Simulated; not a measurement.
The calculation used DFT PBE, scalar-relativistic, plane waves, PAW, and for the lanthanide a 4f-in-core norm-conserving potential. All cells share a 770 eV cutoff and Γ-centred k meshes spaced at most about 0.3 Å⁻¹ (about 0.25 or finer for metals, 2π included). No spin polarisation.

Temperature and zero-point effects are left out.

Two forms of ErTl2Cl2 were relaxed alike.

A.

```yaml
crystal:
  lattice:
    - [3.55982, 0.00000, 0.00000]
    - [-1.77991, 3.08289, 0.00000]
    - [0.00000, 0.00000, 14.11596]
  atoms:
    - { symbol: Er, position: [0.00000, 0.00000, 0.00000] }
    - { symbol: Tl, position: [0.66667, 0.33333, 0.60476] }
    - { symbol: Tl, position: [0.33333, 0.66667, 0.39524] }
    - { symbol: Cl, position: [0.66667, 0.33333, 0.12222] }
    - { symbol: Cl, position: [0.33333, 0.66667, 0.87778] }
```

B.

```yaml
crystal:
  lattice:
    - [5.13362, 0.00000, 0.00000]
    - [0.00000, 5.13362, 0.00000]
    - [0.00000, 0.00000, 6.53280]
  atoms:
    - { symbol: Er, position: [0.50000, 0.50000, 0.00000] }
    - { symbol: Tl, position: [0.00000, 0.00000, 0.50000] }
    - { symbol: Tl, position: [0.50000, 0.50000, 0.50000] }
    - { symbol: Cl, position: [0.50000, 0.00000, 0.00000] }
    - { symbol: Cl, position: [0.00000, 0.50000, 0.00000] }
```

Question: Which is lower in energy, and by how much?

Answer: A is lower, by 104 meV/atom. A has space group P-3m1 (No. 164), 31.0 Å³/atom and no gap on its mesh; B has space group P4/mmm (No. 123), 34.4 Å³/atom and no gap. Counting Cl atoms around Er and Tl (those within 1.25 times the shortest such distance or 1.15 times the sum of covalent radii, 1.27 where that leaves under three; the shortest distance is added where it exceeds 1.18 times the sum of covalent radii), A has Er 6, Tl 3 from 4.4 Å and B has Er 4, Tl 8 from 4.2 Å. In A, around Er lie 6 Cl at 2.68 Å; around Tl lie 9 Tl at 3.56–3.60 Å; Cl is surrounded by 3 Er at 2.68 Å. In B, Er has 4 Cl at 2.57 Å and 2 Tl at 3.27 Å; Tl on its first site is surrounded by 4 Tl at 3.63 Å and 8 Cl at 4.15 Å; around Cl lie 2 Er at 2.57 Å, 4 Cl at 3.63 Å and 8 Tl at 4.15 Å; 1 more site not described. Both come from invented guesses.

No dispersion correction is applied, so the spacing and binding between layers, chains or molecules are poorly described (P-3m1), and this can change margins and order among such cells. Spin–orbit coupling, which can matter for Tl, is left out. In P-3m1, P4/mmm an odd number of valence electrons (the lanthanide is held trivalent, its 4f shell in the core) allows no gap without spin; another valence of the lanthanide, a larger cell or a magnetic state could open one. Cells relaxed within their symmetry can be saddle points.

The lanthanide is trivalent by construction, without f bands, f moments or other valences.
